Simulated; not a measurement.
A crystal relaxed with r2SCAN in a plane-wave code has space group P-3m1 (No. 164) and a = 3.861 Å, c = 5.934 Å.

| atom | site | x | y | z |
| --- | --- | --- | --- | --- |
| Bi | 2d | 0.3333 | 0.6667 | 0.2443 |
| Xx | 1a | 0.0000 | 0.0000 | 0.0000 |
| Xx | 2d | 0.3333 | 0.6667 | 0.6311 |

The r2SCAN gap is indirect, 1.48 eV (M to L), below the direct gap of 1.93 eV at L. With HSE06 the valence top lies at M and the conduction bottom at L, 1.98 eV higher; the smallest vertical gap, at L, is 2.43 eV. With PBE the valence top lies at M and the conduction bottom at L, 1.14 eV higher; the smallest vertical gap, at L, is 1.60 eV. Meshes: r2SCAN 12×12×4, HSE06 6×6×4, PBE 12×12×4. r2SCAN's ε∞ is 7.7 along x and y, 7.6 along z.

**Question.** Which element is Xx?
A. Te
B. S
C. Se
D. O

**Answer.** D. Xx is O: Bi2O3 (A-La2O3 type). Bi is surrounded by 7 O at 2.29–2.66 Å; O is surrounded by 6 Bi at 2.66 Å; O is surrounded by 4 Bi at 2.29–2.35 Å.

These are computed values for a spin-unpolarised cell that may be hypothetical; none is a measurement.

Spin-orbit coupling is left out; in compounds of Pb, Bi, Tl or Hg it can lower a gap by up to about 1 eV, split its edges or invert the bands.

The meshes of the hybrids are coarse, so their gaps aren't converged to the digits shown.

For a response run the program warns that the ground state's bands aren't all converged, so ε∞ carries an extra error.

Timing: 8 timed runs behind this (inputs of 5 atoms) needed 3.4 to 89 s of wall time each (median 33 s), on 2 threads of AMD EPYC 7R13 (Zen 3), plus one NVIDIA H100 GPU for 3 of the runs. For example: PBE band structure, 4.2 s on 2 threads; HSE06 single point, 70 s on one NVIDIA H100 GPU, with 2 threads. The times give a sense of scale, and aren't a controlled comparison. The hosts were shared with other jobs. The program was a development build.
